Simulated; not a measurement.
## Single point on B

Cell: elemental B built from a small cell holding one bonded unit and then distorted.

PBE on all-electron PAW with datasets made for this cell: scalar-relativistic, cores by Dirac's equation, point nuclei. Occupations are Fermi–Dirac at 0.15 eV on a coarse k-mesh, 2×2×2 (half-step shift); the results hold for that mesh. For a metal, stress, forces and moments on so few k-points can be far from the converged ones. Spin-restricted. Loosely bonded atoms or small units may carry spin, which this run forbids. Labels count atoms in the order given.

```
B
1.0
    -2.06026    2.02539    1.99176
     2.11475   -2.12467    2.14553
     1.94899    2.01341   -2.09104
B
2
Cartesian
  0.6530 2.0014 1.4712
  -0.9901 2.2409 1.4357
```

Problem. What forces and pressure does this calculation give?

Solution. 
Forces (eV/Å): B1 (0.738, -0.913, -0.203); B2 (-0.738, 0.913, 0.203).

Stress tensor (GPa, compression positive):
```
-39.41   1.81  -0.85
  1.81 -17.34  -6.67
 -0.85  -6.67 -14.95
```

- All-electron free energy E − TS (its zero hangs on the relativistic scheme and nucleus): -1345.997 eV
- Pressure: -23.90 GPa
- Largest force: 1.192 eV/Å
